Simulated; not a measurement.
These are results of DFT PBE, scalar-relativistic, plane waves, PAW, and for the lanthanide a 4f-in-core norm-conserving potential, in the program, not measurements. Cutoff 690 eV, Γ-centred meshes of about 0.25 Å⁻¹ or finer for metals and 0.3 Å⁻¹ for insulators (2π included), Gaussian smearing. No spin polarisation.

Relaxed structures of TbHgB₄, with energies over the first row. Coordination counts B atoms around Hg and Tb (those within 1.25 times the shortest such distance or 1.15 times the sum of covalent radii; a plus sign parts nearer from farther groups; the shortest distance is added where it is long for a bond).

| # | form | sites | V (Å³/atom) | coordination | ΔE (meV/atom) |
| --- | --- | --- | --- | --- | --- |
| 1 | Immm | Tb 2c; B 8l; Hg 2a | 12.0 | Tb 12, Hg 4+8 from 2.6 Å | 0 |
| 2 | Pmmm | Tb 1d; B 2r, 2t; Hg 1a | 11.8 | Tb 12, Hg 12 from 2.7 Å | 72 |

A further structure, relaxed alike:

```xyz
6
Lattice="-1.5863 2.9010 4.1304 1.5863 -2.9010 4.1304 1.5863 2.9010 -4.1304" Properties=species:S:1:pos:R:3 pbc="T T T"
Tb    1.5863    0.0000    0.0000
B     1.5863    1.8377    2.0994
B     0.0000    1.0634    6.2298
B     0.0000    1.0634    2.0310
B     1.5863    1.8377   -2.0994
Hg    0.0000    0.0000    4.1304
```

Question: Where does it fall in the ranking, and at what energy?

Answer: It is the highest, 102 meV/atom above row 1, with space group Immm (No. 71) and 12.7 Å³/atom. Counting B atoms around Hg and Tb, this cell has Tb 12, Hg 4 and row 1 has Tb 12, Hg 4+8 from 2.6 Å. This cell holds B–B chains (shortest 1.77 Å); row 1 holds B–B nets (shortest 1.78 Å). Around Tb lie 12 B at 2.79 Å, 2 Hg at 2.90 Å and 2 Tb at 3.17 Å; B has 2 B at 1.77 Å, 1 B at 2.13 Å, 1 Hg at 2.35 Å and 3 Tb at 2.79 Å; Hg is surrounded by 4 B at 2.35 Å and 2 Tb at 2.90 Å.

These runs have no spin–orbit coupling, which can matter for Hg. With atoms moved at random, row 2 (by 14 meV/atom) fell into a lower structure. Row 1 and the further cell had no clear such test and can be saddle points.

The lanthanide is trivalent by construction, without f bands, f moments or other valences.

Wall time of the runs, where recorded: PBE cell relaxation (3 runs, 6 atoms), 65 s to 4.4 min each on one thread; PBE phonon run, 5.2 min on 3 threads. They ran on AMD EPYC 9R45 (Zen 5). Launch command of the longest: `dft run input.yaml --threads 3 --pin off --max-ram 8448MiB --backend cpu --events-out ev --progress --plain --runs-dir out`. The times give a sense of scale, and aren't a controlled comparison. The hosts were shared, and the program was a development build.
